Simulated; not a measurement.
Levels of theory for KRbF2 (ordering on rocksalt)

All numbers come from a plane-wave code. No magnetic order and no zero-point or thermal motion; the cell was built from a prototype and may be hypothetical.

KRbF2, ordered on the rocksalt lattice (R-3m) with 4 atoms a cell, relaxed with r2SCAN. The symmetry is R-3m (No. 166, trigonal); a = 3.866 Å, c = 19.036 Å in the conventional setting, 20.53 Å³ an atom. K is surrounded by 6 F at 2.69 Å; Rb is surrounded by 6 F at 2.79 Å; F is surrounded by 3 K at 2.69 Å and 3 Rb at 2.79 Å.

```
K Rb F
1.0
     1.93283    1.11592    6.34523
    -1.93283    1.11592    6.34523
     0.00000   -2.23184    6.34523
K Rb F
1 1 2
Cartesian
  1.9328 1.1159 6.3452
  0.0000 0.0000 9.5178
  0.0000 0.0000 4.8518
  0.0000 0.0000 14.1839
```

Band edges at fixed r2SCAN geometry:

| level | k mesh | gap (eV) | kind | edges | least direct gap (eV) | rough cost |
| --- | --- | --- | --- | --- | --- | --- |
| PBE | 8×8×8 | 6.00 | direct | Γ | 6.00 | 9 core-seconds |
| PBE+SOC | 8×8×8 | 5.97 | indirect | F → Γ | 5.98 | 60 core-seconds |
| r2SCAN | 8×8×8 | 6.65 | indirect | F → Γ | 6.65 | 22 core-seconds |
| HSE06 | 6×6×6 | 7.96 | indirect | F → Γ | 7.97 | 6 core-minutes |
| PBE0 | 6×6×6 | 8.73 | indirect | F → Γ | 8.74 | 6 core-minutes |
| G0W0@PBE (245 empty bands, 120 eV, 4×4×4) | 4×4×4 | 9.20 | – | Γ (mesh) | – | 5 core-minutes |

PBE: smearing of 0.02 eV; the others have fixed occupations.
Wave cutoffs: 420 eV, 500 eV (r2SCAN).
The G0W0 gap is PBE's gap over the path plus the quasiparticle shift read on the mesh. No extrapolation in bands, cutoff or mesh was made for G0W0.
Costs come from shared machines and give only the order; PBE's includes the band path. The runs had 2 threads of Arm Neoverse V1 (shared host).

The HSE06 gap is indirect, 7.96 eV (F to Γ), below the direct gap of 7.97 eV at Γ. Least and direct gap differ so little that the kind isn't settled. Spin-orbit coupling changes the PBE gap by -0.02 eV, to 5.97 eV.

r2SCAN covers 33 % of the step from PBE to HSE06, while HSE06 needs about 16 times r2SCAN's cost (on a coarser mesh). For gaps to 0.1 eV, spin-orbit coupling (up to 0.02 eV here) can be left out. Direct and least gap lie within 0.04 eV at some levels, so the kind of gap isn't settled.

r2SCAN (ground state on 6×6×6): The electronic dielectric tensor ε∞ is 2.00 along x and y, 1.99 along z. Born charges, averaged over directions: K +1.15, Rb +1.18, F -1.17 e.

Only the levels marked +SOC include spin-orbit coupling.
